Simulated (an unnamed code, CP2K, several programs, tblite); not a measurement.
Energy against volume for Li3P in the BiF3 structure, at fixed shape and fractional coordinates, computed by several methods (PBE and r2SCAN, where shown, with plane waves in the unnamed code); the cell shown is that of r2SCAN. It is cubic, Fm-3m (No. 225); a = 5.931 Å in the conventional setting, 13.04 Å³ an atom. Li has 4 Li at 2.57 Å and 4 P at 2.57 Å; Li has 8 Li at 2.57 Å and 6 P at 2.97 Å; P has 14 Li at 2.57–2.97 Å. Values at 0 K without nuclear motion; spin polarisation is off, and the phase may be a hypothetical one. Energies count from each curve's lowest point; fits are third-order Birch-Murnaghan.

```
Li P
1.0
     0.00000    2.96558    2.96558
     2.96558    0.00000    2.96558
     2.96558    2.96558    0.00000
Li P
3 1
Direct
  0.25000 0.25000 0.25000
  0.75000 0.75000 0.75000
  0.50000 0.50000 0.50000
  0.00000 0.00000 0.00000
```

GFN2-xTB (tblite), on the shape of the cell shown, as a cluster of 128 atoms at the zone centre:
```csv
V (Å³/atom),E (meV/atom)
11.476,0.00
12.258,18.55
13.041,44.21
13.823,64.22
14.606,86.36
```
This method gives a far smaller gap than DFT, or none.
The lowest point is an end point, so the minimum isn't bracketed.

PBE, on the shape of its own relaxed cell:
```tsv
V (Å³/atom)	E (meV/atom)
12.284	7.25
12.676	1.73
13.068	0.00
13.460	1.54
13.852	5.92
```
V₀ = 13.07 Å³ an atom and B₀ = 45 GPa.

GFN1-xTB (tblite), on the shape of the cell shown, as a cluster of 128 atoms at the zone centre:

| V (Å³/atom) | E (meV/atom) |
| --- | --- |
| 11.476 | 199.95 |
| 12.258 | 115.46 |
| 13.041 | 58.83 |
| 13.823 | 22.78 |
| 14.606 | 0.00 |

This method gives a far smaller gap than DFT, or none.
The lowest point is an end point, so the minimum isn't bracketed.

r2SCAN, on the shape of its own relaxed cell:
```
V (Å³/atom)  E (meV/atom)
     12.258          7.35
     12.649          1.72
     13.041          0.00
     13.432          1.66
     13.823          6.25
```
V₀ = 13.03 Å³ an atom and B₀ = 46 GPa.

PBE/DZVP (CP2K), on the shape of the cell shown:

| V (Å³/atom) | E (meV/atom) |
| --- | --- |
| 11.476 | 43.70 |
| 12.258 | 12.54 |
| 13.041 | 0.00 |
| 13.823 | 1.51 |
| 14.606 | 13.66 |

V₀ = 13.33 Å³ an atom and B₀ = 44 GPa.

Wall times, where recorded: PBE single point in the unnamed code (5 runs, 4 atoms), 0.48 to 0.51 s each on 2 threads; r2SCAN single point in the unnamed code (5 runs, 4 atoms), 1.2 to 1.4 s each on 2 threads. They ran on Arm Neoverse V1. The times give a sense of scale. The hosts were shared, so the times are rough. The unnamed code was a development build.
